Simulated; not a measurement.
Below is a relaxed structure of TiB4. The cell was found from a structure generator's guess, not taken from experiment.

All numbers below come from an electronic-structure code, DFT PBE, scalar-relativistic, plane waves, PAW. Cutoff 420 eV, Γ-centred mesh, Gaussian smearing, no spin polarisation.

This is a two-dimensional sheet: the third axis spans vacuum and isn't periodic.

```
CELL_PARAMETERS angstrom
3.02542 0.00000 0.00000
-1.51271 2.62009 0.00000
0.00000 0.00000 30.20000
ATOMIC_POSITIONS crystal
Ti 0.00000 0.00000 0.29801
B 0.33333 0.66667 0.24698
B 0.66667 0.33333 0.24698
B 0.33333 0.66667 0.34905
B 0.66667 0.33333 0.34905
```

Energies over the elements count from the elements' standard structures at the same level, with no fitted energy shifts.

(1) What layer group does it have?

(2) How far does it lie from the elements in energy?

(3) Is it a metal?

## Answers

(1) p6/mmm (No. 80). In-plane cell: a = 3.025 Å, b = 3.025 Å, γ = 120.0°, thickness 3.08 Å between the outermost nuclei. Ti at height 1.54 Å has 12 B at 2.33 Å; B at height 0.00 Å has 3 B at 1.75 Å.

(2) −0.04 eV/atom. Whether it is stable depends on the other phases of the system, which aren't compared here.

(3) Yes, bands cross the Fermi level on the 12×12×1 mesh.

The last run used a 12×12×1 mesh for its 5-atom cell and Gaussian smearing of 0.10 eV. The cell is a metal run without spin; a magnetic state may lie lower. A structure relaxed within its symmetry needn't be a true minimum.

Wall-clock times with 5 atoms in the input, where recorded: PBE single point (2 runs), 3.1 to 16 s each; PBE cell relaxation (2 runs), 19 to 44 s each. They ran on one thread of Arm Neoverse V1. Launch command: `dft run input.yaml --threads 1 --pin off --max-ram 2048MiB --backend cpu --events-out ev --progress --plain --runs-dir out`. Each time covers all that its run computed. The hosts were shared, and the program was a development build.
